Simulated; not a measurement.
Level of theory: DFT PBE, scalar-relativistic, plane waves, PAW. Settings: cutoff 420 eV, Γ-centred meshes spaced at most about 0.3 Å⁻¹, and about 0.25 Å⁻¹ or finer for metals (2π included), Gaussian smearing. No spin polarisation.

All energies are static (0 K, no zero-point motion).

Two forms of Sc2As3Se3 were relaxed alike.

A.

```
CELL_PARAMETERS angstrom
3.70885 0.00000 0.00000
0.00000 3.70885 0.00000
0.00000 0.00000 15.31980
ATOMIC_POSITIONS crystal
Sc 0.50000 0.00000 0.85477
Sc 0.00000 0.50000 0.14523
As 0.00000 0.00000 0.50000
As 0.00000 0.00000 0.00000
As 0.50000 0.50000 0.50000
Se 0.00000 0.50000 0.78994
Se 0.50000 0.00000 0.21006
Se 0.50000 0.50000 0.00000
```

B.

```
CELL_PARAMETERS angstrom
1.85758 1.07248 16.55394
-1.85758 1.07248 16.55394
0.00000 -2.14495 16.55394
ATOMIC_POSITIONS crystal
Sc 0.63015 0.63015 0.63015
Sc 0.36985 0.36985 0.36985
As 0.13375 0.13375 0.13375
As 0.50000 0.50000 0.50000
As 0.86625 0.86625 0.86625
Se 0.00000 0.00000 0.00000
Se 0.73233 0.73233 0.73233
Se 0.26767 0.26767 0.26767
```

Question: Which is lower in energy, and by how much?

Answer: B is lower, by 78 meV/atom. A has space group P-4m2 (No. 115), 26.3 Å³/atom and no gap on its mesh; B has space group R-3m (No. 166), 24.7 Å³/atom and no gap. Counting As or Se atoms around Sc (for each partner element, those within 1.25 times its shortest distance or 1.15 times the sum of covalent radii, where it is the nearest in units of that sum or under 1.3), A has Sc 8 and B has Sc 6. In A, around Sc lie 6 Se at 2.80–2.90 Å and 2 As at 2.90 Å; As on its first site is surrounded by 4 As at 2.62 Å; Se on a site of symmetry 2mm is surrounded by 4 Sc at 2.80 Å; 3 more sites not described. In B, around Sc lie 3 Se at 2.59 Å and 3 Se at 2.81 Å; As on a site of symmetry 3m is surrounded by 3 As at 2.70 Å; Se on a site of symmetry -3m is surrounded by 6 Sc at 2.81 Å; 2 more sites not described. Both come from invented guesses.

No dispersion correction is applied, so the spacing and binding between layers, chains or molecules are poorly described (P-4m2, R-3m), and this can change margins and order among such cells. In P-4m2, R-3m an odd number of electrons in the primitive cell allows no gap without spin; a larger cell or a magnetic state could open one. A magnetic state wasn't ruled out in cells without spin, among them P-4m2, R-3m. Cells relaxed within their symmetry can be saddle points.
